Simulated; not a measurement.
**SnSe: how the settings move a single-point run**

Aim: see which settings change the result for SnSe, by how much, and at what cost. The cell is built on a prototype (NiAs type) and needn't be the phase found in nature.

Program: an electronic-structure code. Level of theory: reference: DFT, PBE, plane waves, PAW. These are calculated values, not measurements.

3 further runs of the same task are left out: 3 that didn't finish.

## (1) The starting structure

Symmetry: P6_3/mmc, No. 194, hexagonal system. The conventional cell has a = 4.138 Å, b = 4.138 Å, c = 7.484 Å, α = 90.00°, β = 90.00°, γ = 120.00°. Sn (site symmetry -3m) has 6 Se at 3.03 Å as nearest neighbours. Se (site symmetry -6m2) is surrounded by 6 Sn at 3.03 Å.

As a file:

```
Sn Se
1.0
     4.13822    0.00000    0.00000
    -2.06911    3.58380    0.00000
     0.00000    0.00000    7.48409
Sn Se
2 2
Cartesian
  0.0000 0.0000 0.0000
  0.0000 0.0000 3.7420
  0.0000 2.3892 1.8710
  2.0691 1.1946 5.6131
```

## (2) Baseline

input.yaml

```yaml
crystal:
  lattice:
    - [4.1382210481, 0.0, 0.0]
    - [-2.069110524, 3.5838045541, 0.0]
    - [0.0, 0.0, 7.4840920913]
  atoms:
    - { symbol: Sn, position: [0.0, 0.0, 0.0] }
    - { symbol: Sn, position: [0.0, 0.0, 0.5] }
    - { symbol: Se, position: [0.3333333333, 0.6666666667, 0.25] }
    - { symbol: Se, position: [0.6666666667, 0.3333333333, 0.75] }
kpoints:
  mp_grid: { grid: [6, 6, 2] }
hamiltonian:
  xc: pbe
scf:
  occupations: { method: fermi_dirac, width: 0.02 }
  n_extra_bands: 5
output:
  forces: true
  stress: true
  eigenvalues: true
```

Run with:

```sh
$ dft run input.yaml --threads 4 --pin off --max-ram 3686MiB --backend cpu --events-out ev --progress --plain --runs-dir out
```

What it wrote, shortened:

```text
Warning: RAYON_NUM_THREADS=4 ignored (pool sized by the plan → 4); use --threads N
scf.n_extra_bands = 5 over 30 filled bands (N_el = 60.0): the run solves 35 bands
[...]
Pseudopotentials: kind: paw
Pseudopotential: Sn, paw, valence charge 14, recommended cutoff 420 eV (normal), Sn.paw
Pseudopotential: Se, paw, valence charge 16, recommended cutoff 420 eV (normal), Se.paw
Functional definition: PBE
[...]
Crystal: 4 atoms, lattice volume = 110.993 Å³
Basis set: ecut = 420 eV, 2125 PW (Γ), exchange–correlation on 60×60×108 points (8 copies of the dense FFT grid, shifted against one another)
Bands: 35, of which v1, the nominal top of the filled ones, is band 30 counted from 1 (29 counted from 0)
Symmetry: 24 space group operations
Space group: P63/mmc (ITA 194), of the structure as read, at distance tolerance 4.8e-5 Å
k-points: 14 of 72
[...]
SCF iter   1: F=—  HF=-22988.073898 eV  |F-HF|=—  |Δ(HF+E_count)|=         —  Δρ=1.23e-3  dr2=1.90e-3  ethr=1.77e-3  ⟨swp⟩=7.4  Hψ=2010  notcnv=0
[...]
SCF iter   6: F=-22988.073135 eV  HF=-22988.073135 eV  |F-HF|=2.34e-8  |Δ(HF+E_count)|=   3.60e-7  Δρ=4.58e-6  dr2=1.46e-8  ethr=1.67e-10  ⟨swp⟩=8.0  Hψ=2234  notcnv=0
[...]
SCF converged after 6 iterations
Free energy (F): -22988.073135 eV
[...]
E sigma→0 (E₀):  -22988.071573 eV
Entropy (-TS):   -0.003125 eV (-0.781 meV/atom)
Fermi energy:    8.912154 eV
[...]
--- Forces (eV/Å), atoms counted from 1 ---
  atom   1  Sn    -0.00000000     0.00000000     0.00000000
  atom   2  Sn     0.00000000    -0.00000000    -0.00000000
  atom   3  Se    -0.00000000     0.00000000     0.00000000
  atom   4  Se     0.00000000    -0.00000000    -0.00000000
[...]
--- Stress (GPa, compression-positive) ---
        1.158512      -0.000000      -0.000000
       -0.000000       1.158512      -0.000000
       -0.000000      -0.000000       0.380173
  P = ⅓ Tr σ = 0.8991 GPa (8.991 kbar)
--- Band table (eV; the first three rows and the last of 14) ---
[...]
```

Run time: 1.1 s. Hardware: 4 threads of an Arm CPU, shared host; peak memory 0.44 GiB.

## (3) A further run, with the input changed

Edit input.yaml of step 2 so:

```diff
@@ -17,2 +17,4 @@
   n_extra_bands: 5
+  convergence: { dr2_threshold: 0.0001 }
+  max_iter: 76
 output:
```

Run with:

```sh
$ dft run input.yaml --threads 4 --pin off --max-ram 3686MiB --backend cpu --events-out ev --progress --plain --runs-dir out
```

What it wrote, shortened:

```text
Warning: scf.convergence.dr2_threshold = 1e-4 eV is looser than this run's default, which is 1e-7 eV or tighter. The error in the forces grows as the threshold's square root, so leave the key out unless less accurate forces are enough
Warning: output.stress: scf.convergence.dr2_threshold = 1e-4 eV is looser than the 4e-10 eV advised for a printed stress (1e-10 eV for each atom of the cell: 4). What an SCF threshold leaves in a stress goes as its square root, and in the free energy as the threshold itself, and one [...]
Warning: RAYON_NUM_THREADS=4 ignored (pool sized by the plan → 4); use --threads N
scf.n_extra_bands = 5 over 30 filled bands (N_el = 60.0): the run solves 35 bands
[...]
Pseudopotentials: kind: paw
Pseudopotential: Sn, paw, valence charge 14, recommended cutoff 420 eV (normal), Sn.paw
Pseudopotential: Se, paw, valence charge 16, recommended cutoff 420 eV (normal), Se.paw
Functional definition: PBE
[...]
Crystal: 4 atoms, lattice volume = 110.993 Å³
Basis set: ecut = 420 eV, 2125 PW (Γ), exchange–correlation on 60×60×108 points (8 copies of the dense FFT grid, shifted against one another)
Bands: 35, of which v1, the nominal top of the filled ones, is band 30 counted from 1 (29 counted from 0)
Symmetry: 24 space group operations
Space group: P63/mmc (ITA 194), of the structure as read, at distance tolerance 4.8e-5 Å
k-points: 14 of 72
[...]
SCF iter   1: F=—  HF=-22988.073898 eV  |F-HF|=—  |Δ(HF+E_count)|=         —  Δρ=1.23e-3  dr2=1.90e-3  ethr=1.77e-3  ⟨swp⟩=7.4  Hψ=2010  notcnv=0
[...]
SCF iter   6: F=-22988.073135 eV  HF=-22988.073135 eV  |F-HF|=2.33e-8  |Δ(HF+E_count)|=   3.61e-7  Δρ=4.58e-6  dr2=1.45e-8  ethr=7.94e-10  ⟨swp⟩=3.7  Hψ=1672  notcnv=0
[...]
SCF converged after 6 iterations
Free energy (F): -22988.073135 eV
[...]
E sigma→0 (E₀):  -22988.071573 eV
Entropy (-TS):   -0.003125 eV (-0.781 meV/atom)
Fermi energy:    8.912154 eV
[...]
--- Forces (eV/Å), atoms counted from 1 ---
  atom   1  Sn    -0.00000000    -0.00000000     0.00000000
  atom   2  Sn     0.00000000    -0.00000000    -0.00000000
  atom   3  Se    -0.00000000     0.00000000    -0.00000000
  atom   4  Se     0.00000000    -0.00000000     0.00000000
[...]
--- Stress (GPa, compression-positive) ---
        1.158528      -0.000000      -0.000000
       -0.000000       1.158528      -0.000000
       -0.000000      -0.000000       0.380159
  P = ⅓ Tr σ = 0.8991 GPa (8.991 kbar)
--- Band table (eV; the first three rows and the last of 14) ---
[...]
```

It took 1.2 s on 4 threads of an Arm CPU, shared host; peak memory 0.44 GiB.

## (4) A look at that input

The run converged and reported no error, with warnings (force scf threshold loose, stress scf threshold loose). Its log warns: «scf.convergence.dr2_threshold = 1e-4 eV is looser than this run's default, which is 1e-7 eV or tighter. The error in the forces grows as the threshold's square root ...»

The threshold asked is loose, but the program put off the close and ended at dr2 = 1.5e-8, so little accuracy was lost here.

The way back: delete scf.convergence.dr2_threshold (the default then holds).

Energy and cycle count are those of the reference, so the change (convergence setting) left the result and the number of cycles as they were.

## (5) Variant: occupations.method methfessel_paxton, occupations.width 0.5

Edit input.yaml of step 2 so:

```diff
@@ -15,3 +15,3 @@
 scf:
-  occupations: { method: fermi_dirac, width: 0.02 }
+  occupations: { method: methfessel_paxton, width: 0.5 }
   n_extra_bands: 5
```

Run with:

```sh
$ dft run input.yaml --threads 4 --pin off --max-ram 3686MiB --backend cpu --events-out ev --progress --plain --runs-dir out
```

What it wrote, shortened:

```text
Warning: RAYON_NUM_THREADS=4 ignored (pool sized by the plan → 4); use --threads N
scf.n_extra_bands = 5 over 30 filled bands (N_el = 60.0): the run solves 35 bands
[...]
Pseudopotentials: kind: paw
Pseudopotential: Sn, paw, valence charge 14, recommended cutoff 420 eV (normal), Sn.paw
Pseudopotential: Se, paw, valence charge 16, recommended cutoff 420 eV (normal), Se.paw
Functional definition: PBE
[...]
Crystal: 4 atoms, lattice volume = 110.993 Å³
Basis set: ecut = 420 eV, 2125 PW (Γ), exchange–correlation on 60×60×108 points (8 copies of the dense FFT grid, shifted against one another)
Bands: 35, of which v1, the nominal top of the filled ones, is band 30 counted from 1 (29 counted from 0)
Symmetry: 24 space group operations
Space group: P63/mmc (ITA 194), of the structure as read, at distance tolerance 4.8e-5 Å
k-points: 14 of 72
[...]
Free energy (F): -22988.082509 eV
[...]
E sigma→0 (E₀):  -22988.083935 eV
Entropy (-TS):   0.005706 eV (1.427 meV/atom)
Fermi energy:    8.988337 eV
Step filling:    the computed levels leave a gap of 0.0278 eV = 0.1 smearing widths at the electron count; against every level under it full and every level over it empty, smearing changes F+E_penalty+E_count by -10.442 meV and its σ→0 estimate by -11.868 meV
[...]
--- Forces (eV/Å), atoms counted from 1 ---
  atom   1  Sn    -0.00000000    -0.00000000     0.00000000
  atom   2  Sn    -0.00000000     0.00000000    -0.00000000
  atom   3  Se    -0.00000000     0.00000000    -0.00000000
  atom   4  Se     0.00000000    -0.00000000     0.00000000
[...]
--- Stress (GPa, compression-positive) ---
        0.889977      -0.000000       0.000000
       -0.000000       0.889977       0.000000
        0.000000       0.000000       0.168112
  P = ⅓ Tr σ = 0.6494 GPa (6.494 kbar)
--- Band table (eV; the first three rows and the last of 14) ---
[...]
```

It took 1.1 s on 4 threads of an Arm CPU, shared host; peak memory 0.44 GiB.

Changing the smearing moves the energy by -3.1 meV/atom (σ→0 values).

## (6) Variant: ecutwfc 300

Edit input.yaml of step 2 so:

```diff
@@ -21 +21,3 @@
   eigenvalues: true
+basis:
+  ecutwfc: 300
```

Run with:

```sh
$ dft run input.yaml --threads 4 --pin off --max-ram 3686MiB --backend cpu --events-out ev --progress --plain --runs-dir out
```

What it wrote, shortened:

```text
Warning: basis.ecutwfc = 300 eV is below the records' recommended 420 eV, and the density's cutoff is lower with it unless basis.ecutrho_ratio is high enough to keep the records' density cutoff: compare with a run at a higher cutoff
Warning: RAYON_NUM_THREADS=4 ignored (pool sized by the plan → 4); use --threads N
scf.n_extra_bands = 5 over 30 filled bands (N_el = 60.0): the run solves 35 bands
[...]
Pseudopotentials: kind: paw
Pseudopotential: Sn, paw, valence charge 14, recommended cutoff 420 eV (normal), Sn.paw
Pseudopotential: Se, paw, valence charge 16, recommended cutoff 420 eV (normal), Se.paw
Functional definition: PBE
[...]
Crystal: 4 atoms, lattice volume = 110.993 Å³
Basis set: ecut = 300 eV, 1311 PW (Γ), exchange–correlation on 48×48×90 points (8 copies of the dense FFT grid, shifted against one another)
Bands: 35, of which v1, the nominal top of the filled ones, is band 30 counted from 1 (29 counted from 0)
Symmetry: 24 space group operations
Space group: P63/mmc (ITA 194), of the structure as read, at distance tolerance 4.8e-5 Å
k-points: 14 of 72
[...]
SCF iter   1: F=—  HF=-22987.955221 eV  |F-HF|=—  |Δ(HF+E_count)|=         —  Δρ=1.66e-3  dr2=2.57e-3  ethr=1.77e-3  ⟨swp⟩=6.9  Hψ=1956  notcnv=0
[...]
SCF iter   6: F=-22987.952287 eV  HF=-22987.952287 eV  |F-HF|=9.93e-10  |Δ(HF+E_count)|=   1.99e-8  Δρ=3.03e-6  dr2=8.08e-9  ethr=1.67e-10  ⟨swp⟩=7.2  Hψ=1974  notcnv=0
[...]
SCF converged after 6 iterations
Free energy (F): -22987.952287 eV
[...]
E sigma→0 (E₀):  -22987.950774 eV
Entropy (-TS):   -0.003026 eV (-0.756 meV/atom)
Fermi energy:    8.911430 eV
[...]
--- Forces (eV/Å), atoms counted from 1 ---
  atom   1  Sn    -0.00000000     0.00000000    -0.00000000
  atom   2  Sn    -0.00000000    -0.00000000    -0.00000000
  atom   3  Se    -0.00000000     0.00000000    -0.00000000
  atom   4  Se    -0.00000000    -0.00000000     0.00000000
[...]
--- Stress (GPa, compression-positive) ---
        1.188372      -0.000000      -0.000000
       -0.000000       1.188372      -0.000000
       -0.000000      -0.000000       0.434810
  P = ⅓ Tr σ = 0.9372 GPa (9.372 kbar)
--- Band table (eV; the first three rows and the last of 14) ---
[...]
```

Wall time 0.78 s (4 threads of an Arm CPU, shared host); peak memory 0.37 GiB.

Changing the cutoff moves the energy by +30.2 meV/atom. The lower cutoff gives the higher energy: the smaller basis describes the state less well. The log warns that the cutoff is under what these potentials recommend, so the shift is basis error.

## (7) Variant: occupations.method methfessel_paxton, occupations.width 0.2

Edit input.yaml of step 2 so:

```diff
@@ -15,3 +15,3 @@
 scf:
-  occupations: { method: fermi_dirac, width: 0.02 }
+  occupations: { method: methfessel_paxton, width: 0.2 }
   n_extra_bands: 5
```

Run with:

```sh
$ dft run input.yaml --threads 4 --pin off --max-ram 3686MiB --backend cpu --events-out ev --progress --plain --runs-dir out
```

What it wrote, shortened:

```text
Warning: RAYON_NUM_THREADS=4 ignored (pool sized by the plan → 4); use --threads N
scf.n_extra_bands = 5 over 30 filled bands (N_el = 60.0): the run solves 35 bands
[...]
Pseudopotentials: kind: paw
Pseudopotential: Sn, paw, valence charge 14, recommended cutoff 420 eV (normal), Sn.paw
Pseudopotential: Se, paw, valence charge 16, recommended cutoff 420 eV (normal), Se.paw
Functional definition: PBE
[...]
Crystal: 4 atoms, lattice volume = 110.993 Å³
Basis set: ecut = 420 eV, 2125 PW (Γ), exchange–correlation on 60×60×108 points (8 copies of the dense FFT grid, shifted against one another)
Bands: 35, of which v1, the nominal top of the filled ones, is band 30 counted from 1 (29 counted from 0)
Symmetry: 24 space group operations
Space group: P63/mmc (ITA 194), of the structure as read, at distance tolerance 4.8e-5 Å
k-points: 14 of 72
[...]
Free energy (F): -22988.075343 eV
[...]
E sigma→0 (E₀):  -22988.073479 eV
Entropy (-TS):   -0.007456 eV (-1.864 meV/atom)
Fermi energy:    8.939932 eV
Step filling:    the computed levels leave a gap of 0.0272 eV = 0.1 smearing widths at the electron count; against every level under it full and every level over it empty, smearing changes F+E_penalty+E_count by -3.515 meV and its σ→0 estimate by -1.652 meV
[...]
--- Forces (eV/Å), atoms counted from 1 ---
  atom   1  Sn    -0.00000000    -0.00000000     0.00000000
  atom   2  Sn    -0.00000000     0.00000000     0.00000000
  atom   3  Se    -0.00000000     0.00000000     0.00000000
  atom   4  Se     0.00000000    -0.00000000    -0.00000000
[...]
--- Stress (GPa, compression-positive) ---
        0.943458      -0.000000       0.000000
       -0.000000       0.943458      -0.000000
        0.000000      -0.000000       0.353380
  P = ⅓ Tr σ = 0.7468 GPa (7.468 kbar)
--- Band table (eV; the first three rows and the last of 14) ---
[...]
```

Wall time 1.1 s (4 threads of an Arm CPU, shared host); peak memory 0.44 GiB.

Changing the smearing leaves the energy as it was (-0.5 meV/atom).

## (8) Variant: mp_grid.grid [8, 8, 1]

Edit input.yaml of step 2 so:

```diff
@@ -11,3 +11,3 @@
 kpoints:
-  mp_grid: { grid: [6, 6, 2] }
+  mp_grid: { grid: [8, 8, 1] }
 hamiltonian:
```

Run with:

```sh
$ dft run input.yaml --threads 4 --pin off --max-ram 3686MiB --backend cpu --events-out ev --progress --plain --runs-dir out
```

What it wrote, shortened:

```text
Warning: RAYON_NUM_THREADS=4 ignored (pool sized by the plan → 4); use --threads N
scf.n_extra_bands = 5 over 30 filled bands (N_el = 60.0): the run solves 35 bands
[...]
Pseudopotentials: kind: paw
Pseudopotential: Sn, paw, valence charge 14, recommended cutoff 420 eV (normal), Sn.paw
Pseudopotential: Se, paw, valence charge 16, recommended cutoff 420 eV (normal), Se.paw
Functional definition: PBE
[...]
Crystal: 4 atoms, lattice volume = 110.993 Å³
Basis set: ecut = 420 eV, 2125 PW (Γ), exchange–correlation on 60×60×108 points (8 copies of the dense FFT grid, shifted against one another)
Bands: 35, of which v1, the nominal top of the filled ones, is band 30 counted from 1 (29 counted from 0)
Symmetry: 24 space group operations
Space group: P63/mmc (ITA 194), of the structure as read, at distance tolerance 4.8e-5 Å
k-points: 10 of 64
[...]
SCF iter   1: F=—  HF=-22987.814670 eV  |F-HF|=—  |Δ(HF+E_count)|=         —  Δρ=1.89e-3  dr2=2.72e-3  ethr=1.77e-3  ⟨swp⟩=7.1  Hψ=1433  notcnv=0
[...]
SCF iter   6: F=-22987.814604 eV  HF=-22987.814605 eV  |F-HF|=8.86e-9  |Δ(HF+E_count)|=   3.46e-7  Δρ=7.19e-6  dr2=4.71e-8  ethr=1.67e-10  ⟨swp⟩=8.2  Hψ=1635  notcnv=0
[...]
SCF converged after 6 iterations
Free energy (F): -22987.814604 eV
[...]
E sigma→0 (E₀):  -22987.813028 eV
Entropy (-TS):   -0.003153 eV (-0.788 meV/atom)
Fermi energy:    9.084417 eV
[...]
--- Forces (eV/Å), atoms counted from 1 ---
  atom   1  Sn    -0.00000000     0.00000000     0.00000000
  atom   2  Sn     0.00000000     0.00000000     0.00000000
  atom   3  Se    -0.00000000     0.00000000     0.00000000
  atom   4  Se     0.00000000    -0.00000000    -0.00000000
[...]
--- Stress (GPa, compression-positive) ---
        2.809867      -0.000000      -0.000000
       -0.000000       2.809867      -0.000000
       -0.000000      -0.000000      -0.751061
  P = ⅓ Tr σ = 1.6229 GPa (16.229 kbar)
--- Band table (eV; the first three rows and the last of 10) ---
[...]
```

It took 0.9 s on 4 threads of an Arm CPU, shared host; peak memory 0.42 GiB.

Changing the k-point mesh moves the energy by +64.6 meV/atom, and the pressure goes from 0.9 to 1.6 GPa. The energy is not variational in the mesh, so the sign tells nothing.

## (9) Comparison

| run | ending | energy change | pressure (GPa) | gap (eV) | force (eV/Å) | cycles | time |
| --- | --- | --- | --- | --- | --- | --- | --- |
| reference | converged | 0 | 0.9 | 0.00 | 0.00 | 6 | 1.1 s |
| 1: dr2_threshold 0.0001 | converged | 0.0 meV/atom | 0.9 | 0.00 | 0.00 | 6 | 1.2 s |
| 2: occupations.method methfessel_paxton, occupations.width 0.5 | converged | -3.1 meV/atom (σ→0) | 0.6 | 0.00 | 0.00 | 6 | 1.1 s |
| 3: ecutwfc 300 | converged | +30.2 meV/atom | 0.9 | 0.00 | 0.00 | 6 | 0.78 s |
| 4: occupations.method methfessel_paxton, occupations.width 0.2 | converged | -0.5 meV/atom (σ→0) | 0.7 | 0.00 | 0.00 | 6 | 1.1 s |
| 5: mp_grid.grid [8, 8, 1] | converged | +64.6 meV/atom | 1.6 | 0.00 | 0.00 | 6 | 0.9 s |

Residual by cycle in the longest SCF loop of each run; runs are numbered as in the table. The quantity is the density residual dr2, in eV.

| cycle | reference | run 1 | run 2 | run 3 | run 4 | run 5 |
| --- | --- | --- | --- | --- | --- | --- |
| 1 | 0.0019 | 0.0019 | 6.6e-4 | 0.00257 | 7.2e-4 | 0.00272 |
| 2 | 2.2e-4 | 2.2e-4 | 1.4e-4 | 3.9e-4 | 1.5e-4 | 3.0e-4 |
| 3 | 4.4e-5 | 4.4e-5 | 2.1e-5 | 4.6e-5 | 2.1e-5 | 5.1e-5 |
| 4 | 9.1e-6 | 9.1e-6 | 3.9e-6 | 2.4e-6 | 5.1e-6 | 1.1e-5 |
| 5 | 4.8e-7 | 4.8e-7 | 2.2e-7 | 1.9e-7 | 3.3e-7 | 7.0e-7 |
| 6 | 1.5e-8 | 1.5e-8 | 4.8e-9 | 8.1e-9 | 8.3e-9 | 4.7e-8 |

**Reading.** Semilocal functionals close small gaps, so the missing gap need not be the real solid's. Run 3 ran under the cutoff that the potentials recommend, as the log warns, so basis error is mixed into its values.
